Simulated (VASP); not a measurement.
# Pt (Fm-3m) in VASP: a series of runs, part 2 of 2

VASP 6.6.1. Earlier steps stand in the parts before.

### Step 3. Single point, PBE

This run uses another cell than the first one, of 15.61 Å³/atom, 1.056 times its volume.

Contents of INCAR:

```
SYSTEM = Pt
PREC = Accurate
ENCUT = 320
EDIFF = 1E-6
ISMEAR = -1
SIGMA = 0.05
LREAL = .FALSE.
LASPH = .TRUE.
NELM = 80
ALGO = Normal
ISIF = 2
LWAVE = .FALSE.
LCHARG = .TRUE.
GGA = PE
LELF = .TRUE.
LVHAR = .TRUE.
NBANDS = 182
```

Contents of KPOINTS:

```
regular mesh
0
G
  5 5 5
  0 0 0
```

Contents of POSCAR:

```
Pt
1.0
    7.9340000000      0.0000000000      0.0000000000
    0.0000000000      7.9340000000      0.0000000000
    0.0000000000      0.0000000000      7.9340000000
Pt
32
Direct
    0.0000000000      0.0000000000      0.0000000000
    0.0000000000      0.0000000000      0.5000000000
    0.0000000000      0.5000000000      0.0000000000
    0.0000000000      0.5000000000      0.5000000000
    0.5000000000      0.0000000000      0.0000000000
    0.5000000000      0.0000000000      0.5000000000
    0.5000000000      0.5000000000      0.0000000000
    0.5000000000      0.5000000000      0.5000000000
    0.0000000000      0.2500000000      0.2500000000
    0.0000000000      0.2500000000      0.7500000000
    0.0000000000      0.7500000000      0.2500000000
    0.0000000000      0.7500000000      0.7500000000
    0.5000000000      0.2500000000      0.2500000000
    0.5000000000      0.2500000000      0.7500000000
    0.5000000000      0.7500000000      0.2500000000
    0.5000000000      0.7500000000      0.7500000000
    0.2500000000      0.0000000000      0.2500000000
    0.2500000000      0.0000000000      0.7500000000
    0.2500000000      0.5000000000      0.2500000000
    0.2500000000      0.5000000000      0.7500000000
    0.7500000000      0.0000000000      0.2500000000
    0.7500000000      0.0000000000      0.7500000000
    0.7500000000      0.5000000000      0.2500000000
    0.7500000000      0.5000000000      0.7500000000
    0.2500000000      0.2500000000      0.0000000000
    0.2500000000      0.2500000000      0.5000000000
    0.2500000000      0.7500000000      0.0000000000
    0.2500000000      0.7500000000      0.5000000000
    0.7500000000      0.2500000000      0.0000000000
    0.7500000000      0.2500000000      0.5000000000
    0.7500000000      0.7500000000      0.0000000000
    0.7500000000      0.7500000000      0.5000000000
```

Potentials or basis: VASP PAW PBE potentials, release 64 (Pt).

Started as:

```bash
$ cat potpaw_PBE.64/Pt/POTCAR > POTCAR
$ mpirun -np 1 vasp_std > vasp.out
```

OUTCAR:

```text
SYSTEM = Pt
   PREC = Accurate
   ENCUT = 320
   EDIFF = 1E-6
   ISMEAR = -1
   LREAL = .FALSE.
   LASPH = .TRUE.
   NELM = 80
   ISIF = 2
   GGA = PE

 ion  position               nearest neighbor table
   1  0.000  0.000  0.000-   9 2.81  10 2.81  11 2.81  12 2.81  17 2.81  18 2.81  21 2.81  22 2.81
                            25 2.81  27 2.81  29 2.81  31 2.81
   2  0.000  0.000  0.500-   9 2.81  10 2.81  11 2.81  12 2.81  17 2.81  18 2.81  21 2.81  22 2.81
                            26 2.81  28 2.81  30 2.81  32 2.81
   3  0.000  0.500  0.000-   9 2.81  10 2.81  11 2.81  12 2.81  19 2.81  20 2.81  23 2.81  24 2.81
                            25 2.81  27 2.81  29 2.81  31 2.81
[... 2011 lines left out ...]
  in kB       -8.0537419     -8.0537419     -8.0537419      0.0000000      0.0000000     -0.0000000
  external PRESSURE =      -8.0537419 kB  Pullay stress =       0.0000000 kB

 VOLUME and BASIS-vectors are now :
 -----------------------------------------------------------------------------
  energy-cutoff  :      320.00
  volume of cell :      499.43
      direct lattice vectors                 reciprocal lattice vectors
     7.934000000  0.000000000  0.000000000     0.126039829  0.000000000  0.000000000
     0.000000000  7.934000000  0.000000000     0.000000000  0.126039829  0.000000000
     0.000000000  0.000000000  7.934000000     0.000000000  0.000000000  0.126039829

 POSITION                                       TOTAL-FORCE (eV/Angst)
 -----------------------------------------------------------------------------------
      0.00000      0.00000      0.00000         0.000000      0.000000      0.000000
      0.00000      0.00000      3.96700        -0.000000     -0.000000      0.000000
      0.00000      3.96700      0.00000         0.000000     -0.000000     -0.000000
      0.00000      3.96700      3.96700         0.000000      0.000000      0.000000
      3.96700      0.00000      0.00000         0.000000     -0.000000     -0.000000
      3.96700      0.00000      3.96700        -0.000000      0.000000     -0.000000
[... 24 lines left out ...]
      5.95050      5.95050      0.00000         0.000000     -0.000000      0.000000
      5.95050      5.95050      3.96700         0.000000      0.000000      0.000000
 -----------------------------------------------------------------------------------
    total drift:                                0.000000     -0.000000      0.000000

  FREE ENERGIE OF THE ION-ELECTRON SYSTEM (eV)
  ---------------------------------------------------
  free  energy   TOTEN  =      -195.4766681310 eV

  energy  without entropy=     -195.0113384705  energy(sigma->0) =     -195.24400330
```

Run time: 6.7 min. Hardware: 1 thread of Intel Xeon 6975P-C (Granite Rapids), shared host; peak memory 0.48 GiB.

What came out:

```yaml
Free_energy: -195.4767 eV
Pressure: -0.8 GPa
Band_gap_on_the_k_mesh: none (metal or under the smearing width)
```

Levels at points of the mesh, in eV from the Fermi level:
```tsv
k point	band 156	band 157	band 158	band 159	band 160	band 161	band 162	band 163	band 164	band 165
(0.00, 0.00, 0.00)	0.04	0.04	0.04	0.04	0.47	0.47	0.47	0.47	0.47	0.47
```

### Step 4. Single point, PBEsol

This run uses another cell than the first one, of 15.02 Å³/atom, 1.016 times its volume.

Contents of INCAR:

```
PREC     = Accurate       # precision mode
ENCUT    = 320            # plane-wave cutoff, eV
EDIFF    = 1E-6           # SCF threshold, eV
ISMEAR   = -1             # smearing method
SIGMA    = 0.05           # smearing width, eV
LREAL    = F              # projectors in reciprocal space
LASPH    = T              # aspherical terms in the spheres
NELM     = 80             # most SCF steps
ALGO     = Normal         # electronic algorithm
ISIF     = 2              # what is computed and relaxed
LWAVE    = F              # write WAVECAR
LCHARG   = F              # write CHGCAR
GGA      = PS             # functional
```

Contents of KPOINTS:

```
regular mesh
0
Gamma
  5 5 5
```

Changes to POSCAR since step 3:

```diff
@@ -2,5 +2,5 @@
 1.0
-    7.9340000000      0.0000000000      0.0000000000
-    0.0000000000      7.9340000000      0.0000000000
-    0.0000000000      0.0000000000      7.9340000000
+    7.8340000000      0.0000000000      0.0000000000
+    0.0000000000      7.8340000000      0.0000000000
+    0.0000000000      0.0000000000      7.8340000000
 Pt
```

Started as:

```bash
$ cat potpaw_PBE.64/Pt/POTCAR > POTCAR
$ mpirun -np 1 vasp_std > vasp.out
```

It took 7 min on 1 thread of Intel Xeon Platinum 8488C (Sapphire Rapids), shared host; peak memory 0.49 GiB.

It converged, with:

| Item | Value |
| --- | --- |
| Free energy | -223.2280 eV |
| Pressure | -1.1 GPa |
| Band gap on the k mesh | none (metal or under the smearing width) |

Levels at points of the mesh, in eV from the Fermi level:
```csv
k point,band 155,band 156,band 157,band 158,band 159,band 160,band 161,band 162,band 163,band 164
"(0.00, 0.00, 0.00)",0.05,0.05,0.05,0.05,0.05,0.50,0.50,0.50,0.50,0.50
```

Caveat: the PAW data sets were made with another functional, which shifts forces and pressure a little. The run has no spin-orbit coupling, so splittings on Pt are missing.

### Step 5. Summary

```tsv
level	potentials or basis	cell	gap on the mesh (eV)	pressure (GPa)
LDA	VASP PAW LDA potentials, release 64 (Pt)	Fm-3m, 14.78 Å³/atom	none	-0.7
PBE	VASP PAW PBE potentials, release 64 (Pt)	Fm-3m, 15.61 Å³/atom	none	-0.8
PBEsol	VASP PAW PBE potentials, release 64 (Pt)	Fm-3m, 15.02 Å³/atom	none	-1.1
```

Alike in all rows: task single point; no spin polarisation; k mesh 5 × 5 × 5; cutoff (eV) 320; smearing fermi-dirac 0.05 eV.

Caveats: the PAW data sets were made with another functional, which shifts forces and pressure a little (some runs).

Absolute energies hang on the potentials; compare differences alone.
